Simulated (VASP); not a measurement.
A run of VASP 6.6.1:

Contents of INCAR:

```
PREC     = Accurate       # precision mode
ENCUT    = 520            # plane-wave cutoff, eV
EDIFF    = 1E-6           # SCF threshold, eV
ISMEAR   = 0              # smearing method
SIGMA    = 0.05           # smearing width, eV
LREAL    = F              # projectors in reciprocal space
LASPH    = T              # aspherical terms in the spheres
NELM     = 100            # most SCF steps
ALGO     = Fast           # electronic algorithm
ISIF     = 2              # what is computed and relaxed
LWAVE    = F              # write WAVECAR
LCHARG   = T              # write CHGCAR
LDIPOL   = T            
IDIPOL   = 3            
DIPOL    = 0.5 0.5 0.500
GGA      = CA             # functional
LELF     = T              # ELF
LVHAR    = T            
LVACPOTAV= T            
NBANDS   = 44             # bands
```

The input KPOINTS:

```
Automatic mesh
0
Gamma
  16 16 1
```

Contents of POSCAR:

```
Pt
1.0
    2.7718585823      0.0000000000      0.0000000000
    1.3859292911      2.4004999479      0.0000000000
    0.0000000000      0.0000000000     29.5792783313
Pt
7
Direct
    0.0000000000      0.0000000000      0.2637059537
    0.3333333333      0.3333333333      0.3430995975
    0.6666666667      0.6666666667      0.4215654002
    0.0000000000      0.0000000000      0.5000000003
    0.3333333333      0.3333333333      0.5784346010
    0.6666666667      0.6666666667      0.6569004032
    0.0000000000      0.0000000000      0.7362940441
```

Potentials or basis: VASP PAW LDA potentials, release 64 (Pt).

The run is started by

```bash
$ cat potpaw_LDA.64/Pt/POTCAR > POTCAR
$ mpirun -np 1 vasp_std > vasp.out
```

Hardware: 1 thread of Intel(R) Xeon(R) Platinum 8559C (Emerald Rapids) (shared host).

Estimate the wall time of this run.

Run time: 4.1 min on 1 thread of Intel(R) Xeon(R) Platinum 8559C (Emerald Rapids) (shared host), peak memory 0.36 GiB. Counts: scf iterations 23, k points 30.
